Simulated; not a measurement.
An input:

```yaml
crystal:
  lattice:
    - [2.6120315594, 0.0, 0.0]
    - [-1.3060157797, 2.2620856859, 0.0]
    - [0.0, 0.0, 9.7825059383]
  atoms:
    - { symbol: Zn, position: [1.0, 1.0, 0.0] }
    - { symbol: Zn, position: [0.0, 0.0, 0.5] }
    - { symbol: Zn, position: [0.3333333333, 0.6666666667, 0.25] }
    - { symbol: Zn, position: [0.6666666667, 0.3333333333, 0.75] }
hamiltonian:
  xc: revpbe
  pseudopotentials:
    kind: paw
    paw:
      Zn: "pseudopotentials/Zn.paw"
basis:
  ecutwfc: 420
  fft_grid_basis: typed
kpoints:
  mp_grid: { grid: [15, 15, 4], shift: [0, 0, 0] }
magnetization:
  spin_polarized: false
scf:
  occupations: { method: fermi_dirac, width: 0.1 }
  lower_state_search: "off"
output:
  stress: true
```

and its output:

```
Engine: dft, aarch64-unknown-linux-gnu
Pseudopotentials: kind: paw
Pseudopotential: Zn, paw, valence charge 12, recommended cutoff 420 eV (normal) 
Functional definition: revPBE
  parameter kappa = 1.245
  parameter beta = 0.06672455060314922
  exchange = pbe_x(kappa = kappa, mu = beta*pi^2/3)
  correlation = pbe_c(beta = beta)
Crystal: 4 atoms, lattice volume = 57.801 Å³
Basis set: ecut = 420 eV, 1131 PW (Γ)
Bands: 28, of which v1, the nominal top of the filled ones, is band 24 counted from 1 (23 counted from 0)
Symmetry: 24 space group operations
Space group: P63/mmc (ITA 194), of the structure as read, at distance tolerance 3.9e-5 Å
k-points: 81 of 900
Non-local potential: Zn, projectors of the file, l = 0: 2, l = 1: 2, l = 2: 3, l = 3: 1
PAW form: soft (Blöchl's): semilocal exchange-correlation on the pseudo side does not see the compensation charge
PAW frozen core: Zn, regenerated for the run's functional, and the local potential with it (the file was generated under x = pbe(κ = 0.804, μ = 0.2195149727645171), c = pbe(β = 0.06672455060314922))
PAW one-centre angular grid: Zn, 590 points (default); XC on 64 Gauss nodes
Initial density: superposition of atomic densities (neutral atoms: chi_scale 0, normalization atom), corrected by the library's trained network
Initial wavefunctions: pseudopotential atomic-orbital guess
Functional: x = revpbe(κ = 1.245, μ = 0.2195149727645171), c = pbe(β = 0.06672455060314922)
SCF iter   1: F=—  HF=-13291.429381 eV  |F-HF|=—  |Δ(HF+E_count)|=         —  Δρ=3.93e-3  dr2=3.75e-3  ethr=1.77e-3  ⟨swp⟩=5.6  Hψ=9271  notcnv=0
SCF iter   2: F=—  HF=-13291.429194 eV  |F-HF|=—  |Δ(HF+E_count)|=   1.87e-4  Δρ=1.11e-3  dr2=6.07e-4  ethr=7.82e-6  ⟨swp⟩=2.1  Hψ=4881  notcnv=0
SCF iter   3: F=—  HF=-13291.428941 eV  |F-HF|=—  |Δ(HF+E_count)|=   2.53e-4  Δρ=7.22e-4  dr2=1.39e-4  ethr=1.26e-6  ⟨swp⟩=2.0  Hψ=4185  notcnv=0
SCF iter   4: F=—  HF=-13291.429014 eV  |F-HF|=—  |Δ(HF+E_count)|=   7.29e-5  Δρ=3.53e-4  dr2=9.24e-5  ethr=2.90e-7  ⟨swp⟩=2.0  Hψ=4120  notcnv=0
SCF iter   5: F=—  HF=-13291.428989 eV  |F-HF|=—  |Δ(HF+E_count)|=   2.46e-5  Δρ=6.67e-5  dr2=1.41e-6  ethr=1.93e-7  ⟨swp⟩=2.0  Hψ=3934  notcnv=0
SCF iter   6: F=—  HF=-13291.428990 eV  |F-HF|=—  |Δ(HF+E_count)|=   1.43e-7  Δρ=1.70e-5  dr2=1.22e-7  ethr=2.93e-9  ⟨swp⟩=2.0  Hψ=4041  notcnv=0
SCF iter   7: F=-13291.428990 eV  HF=-13291.428990 eV  |F-HF|=2.63e-9  |Δ(HF+E_count)|=   6.74e-8  Δρ=5.28e-6  dr2=9.20e-9  ethr=2.08e-10  ⟨swp⟩=4.4  Hψ=8826  notcnv=0
SCF 1 converged in 7 iterations: F = -13291.428990 eV  dr2 = 9.20e-9
SCF converged after 7 iterations
Free energy (F): -13291.428990 eV
Harris-Foulkes:  -13291.428990 eV  (|F-HF|=2.63e-9)
Internal energy: -13291.405214 eV  (E = F + TS)
E sigma→0 (E₀):  -13291.417102 eV
Entropy (-TS):   -0.023776 eV (-5.944 meV/atom)
Fermi energy:    12.006148 eV
--- Per-component energies (eV) ---
  E_band       = 231.477556
  E_kinetic    = 525.487648
  E_local      = -6016.239462  (includes V_loc(G=0)·N_el)
  E_nonlocal   = 2439.859682
  E_hartree    = 2527.501364
  E_xc         = -553.429772
  E_vxc        = -211.270869  (∫ρ·V_xc dr)
  E_paw        = -7311.672432  (= ΣΔE_a)
  E_vpaw       = -1561.368483  (= ΣTr[D̂ρ^β])
  E_aug_tail   = -0.001464  (compensation charges beyond the density's cutoff)
  E_ewald      = -4902.683161
  E_core_change = -0.227616  (= ΣΔE_core)
  E_smearing   = -0.023776  (= −TS)
  E_closure    = -0.000000  (closes the sum)
  Σ components = -13291.428990   (vs F -13291.428990, Δ=0.00e0)
--- Stress (GPa, compression-positive) ---
        6.605295       0.000000       0.000000
       -0.000000       6.605295       0.000000
        0.000000       0.000000       7.216008
  P = ⅓ Tr σ = 6.8089 GPa (68.089 kbar)
```

Timing: the revPBE equation of state behind this (4 atoms in its input) took 3.5 s of wall time on 2 threads (processor not recorded). The program was a development build.
